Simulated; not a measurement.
All numbers below come from an electronic-structure code, DFT PBE, scalar-relativistic, plane waves, PAW. All cells share a 420 eV cutoff and Γ-centred k meshes spaced at most about 0.3 Å⁻¹ (about 0.25 or finer for metals, 2π included). No cell keeps a magnetic moment.

These are static total energies at zero pressure.

Two relaxed structures of La3RuN4:

A.

```cif
data_structure
_symmetry_space_group_name_H-M 'P4mm'
_symmetry_Int_Tables_number 99
_cell_length_a 4.0665
_cell_length_b 4.0665
_cell_length_c 10.5512
_cell_angle_alpha 90.000
_cell_angle_beta 90.000
_cell_angle_gamma 90.000
_cell_volume 174.48
loop_
_atom_site_label
_atom_site_type_symbol
_atom_site_symmetry_multiplicity
_atom_site_Wyckoff_symbol
_atom_site_fract_x
_atom_site_fract_y
_atom_site_fract_z
_atom_site_occupancy
La1 La 1 a 0.00000 0.00000 0.54924 1
La2 La 1 b 0.50000 0.50000 0.32535 1
La3 La 1 b 0.50000 0.50000 0.96709 1
Ru1 Ru 1 a 0.00000 0.00000 0.09108 1
N1 N 2 c 0.50000 0.00000 0.09037 1
N2 N 2 c 0.50000 0.00000 0.44325 1
```

B.

```cif
data_structure
_symmetry_space_group_name_H-M 'P-4m2'
_symmetry_Int_Tables_number 115
_cell_length_a 3.9108
_cell_length_b 3.9108
_cell_length_c 9.5855
_cell_angle_alpha 90.000
_cell_angle_beta 90.000
_cell_angle_gamma 90.000
_cell_volume 146.60
loop_
_atom_site_label
_atom_site_type_symbol
_atom_site_symmetry_multiplicity
_atom_site_Wyckoff_symbol
_atom_site_fract_x
_atom_site_fract_y
_atom_site_fract_z
_atom_site_occupancy
La1 La 2 f 0.50000 0.50000 0.30846 1
La2 La 1 a 0.00000 0.00000 0.00000 1
Ru1 Ru 1 d 0.00000 0.00000 0.50000 1
N1 N 2 g 0.50000 0.00000 0.50852 1
N2 N 2 g 0.50000 0.00000 0.15057 1
```

**Question.** Which is lower in energy, and by how much?

**Answer.** B is lower, by 223 meV/atom. A has space group P4mm (No. 99), 21.8 Å³/atom and no gap on its mesh; B has space group P-4m2 (No. 115), 18.3 Å³/atom and no gap. Counting N atoms around La and Ru (those within 1.25 times the shortest such distance or 1.15 times the sum of covalent radii, 1.27 where that leaves under three; a slash parts the counts of unlike sites), A has La 4, Ru 4 and B has La 4/6, Ru 4. Both come from invented guesses.

Cells relaxed within their symmetry can be saddle points.
